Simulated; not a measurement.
**Charge transition levels of Mn started on an In site in bixbyite In2O3 (first site at 0.534, 0.500, 0.250 in fractions of the cell)**

Supercell of 80 atoms (a = 10.161 Å, b = 10.161 Å, c = 10.161 Å, α = 90.00°, β = 90.00°, γ = 90.00°), the single k point (¼, ¼, ¼) without its symmetry partners, the program with PAW and plane waves, without spin–orbit coupling. Each charge state was relaxed with PBEsol; where several starts ran, each row takes the lowest. The valence top and gap of the host come from its small cell on a dense mesh, with the band extrema sought between the mesh points, lined up by the mean potential. Energies hold the monopole and alignment terms (assumed dielectric constant 9) and put the Fermi level at the host's valence top.

PBEsol (host gap 1.04 eV):

| charge | energy less that of q = +4 (eV) | moment (μB) | nearest atoms to the placed atom or the middle of the vacant sites (Å) |
| --- | --- | --- | --- |
| +4 | 0.000 | 0.0 | O 1.68, O 1.68, O 1.70, O 1.70, O 2.26, O 2.27 |
| +3 | -0.982 | 1.0 | O 1.71, O 1.71, O 1.77, O 1.77, O 2.18, O 2.19 |
| +2 | -1.409 | 2.0 | O 1.83, O 1.83, O 1.83, O 1.83, O 2.10, O 2.10 |
| +1 | -1.450 | 3.0 | O 1.93, O 1.93, O 1.96, O 1.96, O 2.00, O 2.00 |
| 0* | -0.019 | 4.0 | O 1.92, O 1.92, O 2.06, O 2.07, O 2.26, O 2.27 |
| −1* | 2.224 | 3.7 | O 1.91, O 1.92, O 2.06, O 2.07, O 2.26, O 2.27 |

(1) Where do the PBEsol transition levels lie? A level (q/q′) is [E(q′) − E(q)]/(q − q′).

* the charge sits partly or wholly in a band of the host, so this cell can't place a level with this state, and a match or miss with it says little.

A level within a few tenths of an eV of an edge may be shallow, or near the edge only because that functional's gap is too small. A cell of this size at one k point can't place a shallow carrier.

Semilocal functionals tend to spread a hole or an electron that a hybrid traps.

Each state relaxed from few starts and may have missed a lower structure; the structure can change with the charge, also beyond the atoms listed.

The alignment term reaches 1.32 eV here, and the levels are uncertain by a good part of that.

By PBEsol the host's top filled band at this k point lies 0.03 eV below the valence top and its lowest empty band 1.07 eV above the conduction edge. A charge in those bands shifts the levels by as much, and the point-charge term doesn't apply to it.

A level outside the gap means that one of its two charge states isn't stable for a Fermi level in the gap, in this cell.

## Answers

(1) Among the charges computed, from the valence top: (+4/+3) at -0.98 eV, below the gap; (+3/+2) at -0.43 eV, below the gap; (+2/+1) at -0.04 eV, below the gap; (+1/0) at 1.43 eV (with a starred state), above the gap; (0/−1) at 2.24 eV (with a starred state), above the gap.

From +1 to +4 the moment falls from 3.0 to 0.0 μB, one per electron removed, as expected for formal Mn(IV) d³ emptying its t2g shell to Mn(VII) d⁰. Four Mn–O contacts shorten and two lengthen, because the emptied d orbitals accept more σ and π donation from a few close oxygens. The formal charges therefore overstate the charge actually lost by Mn. The +3 and +4 states have no stability range in the gap, while the +2/+1 level is too close to the valence edge to decide whether Mn can trap a hole.

The neutral state's moment and uneven bonds suggest Jahn–Teller-distorted d⁴ Mn(III). The almost unchanged bonds at −1 suggest that the next electron enters the host rather than forming Mn(II). Taken literally, the +1/0 level would make Mn a donor, at odds with the familiar isovalent Mn(III) on In(III) sites. PBEsol probably places the occupied Mn eg state too high relative to the In 5s-derived conduction band, so this donor behaviour isn't established.

Wall-clock times, where recorded: PBEsol single point (5 runs), 2.1 to 18 s each on 2 to 8 threads, plus one NVIDIA GB300 GPU for 3 of the runs; PBEsol relaxation (6 runs, 80 atoms), 10 to 53 s each on one NVIDIA GB200 or GB300 GPU, with 8 threads. They ran on 2 to 8 threads of Arm Neoverse V2 (where recorded), plus one NVIDIA GB200 or GB300 GPU for 9 of the runs. Launch command of the longest: `dft run in.yaml --threads 8 --pin off --max-ram 118750MiB --runs-dir r --events-out ev --progress --plain --backend cuda --devices 0,`. Each time covers all that its run computed. Some machines were shared, and the program was a development build.
